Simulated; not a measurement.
Theory: DFT PBE, scalar-relativistic, plane waves, PAW. Cutoff 420 eV, Γ-centred meshes of about 0.25 Å⁻¹ or finer for metals and 0.3 Å⁻¹ for insulators (2π included), Gaussian smearing. No spin polarisation.

Temperature and zero-point effects are left out.

Two forms of CsCuAg3 were relaxed alike.

A. Space group P-6m2 (No. 187), hexagonal, a = 5.843 Å, c = 4.330 Å. Around Cs lie 3 Cu at 3.37 Å, 12 Ag at 3.64 Å and 2 Cs at 4.33 Å; around Cu lie 6 Ag at 2.75 Å and 3 Cs at 3.37 Å; Ag has 2 Cu at 2.75 Å, 4 Ag at 2.90–2.95 Å and 4 Cs at 3.64 Å.

B. Space group P4mm (No. 99), tetragonal, a = 4.858 Å, c = 5.508 Å. Cs has 12 Ag at 3.62–3.72 Å, 4 Cu at 3.76 Å and 4 Cs at 4.86 Å; around Cu lie 6 Ag at 2.69–2.77 Å and 4 Cs at 3.76 Å; Ag on a site of symmetry 2mm has 2 Cu at 2.69 Å, 2 Ag at 2.90 Å, 4 Ag at 3.44 Å and 4 Cs at 3.62–3.72 Å; around Ag on a site of symmetry 4mm lie 2 Cu at 2.74–2.77 Å, 4 Ag at 2.90 Å and 4 Cs at 3.65 Å.

Question: Which form is favoured at zero pressure, and by what margin per atom?

Answer: A is lower, by 7 meV/atom. A has space group P-6m2 (No. 187), 25.6 Å³/atom and no gap on its mesh; B has space group P4mm (No. 99), 26.0 Å³/atom and no gap. Counting all near atoms (those within 1.25 times the shortest distance at each site; a plus sign parts nearer from farther groups; a slash parts the counts of unlike sites), A has Cs 15, Cu 6+3, Ag 6 and B has Cs 16, Cu 6, Ag 4/6. Even the lower one lies +0.23 eV/atom against the reference forms of the elements (uncorrected), so neither is stable at this level. Both come from trial cells of a structure search, whose lowest cell (P6/mmm, 33.6 Å³/atom) lies 102 meV/atom below the lower of the two.

The k mesh leaves some 4 meV/atom of noise in the energy of each metallic cell. Cells relaxed within their symmetry can be saddle points. Some types were kept out of the candidates beforehand, so the set may lack a known form.

Time and hardware: 3 of the runs behind this (PBE cell relaxation; inputs of 5 atoms) took 56 s to 6.8 min of wall time each, on one thread of Arm Neoverse V2. Launch command: `dft run input.yaml --threads 1 --pin off --max-ram 2560MiB --backend cpu --events-out ev --progress --plain --runs-dir out`. The hosts were shared, so the times are rough. The program was a development build.
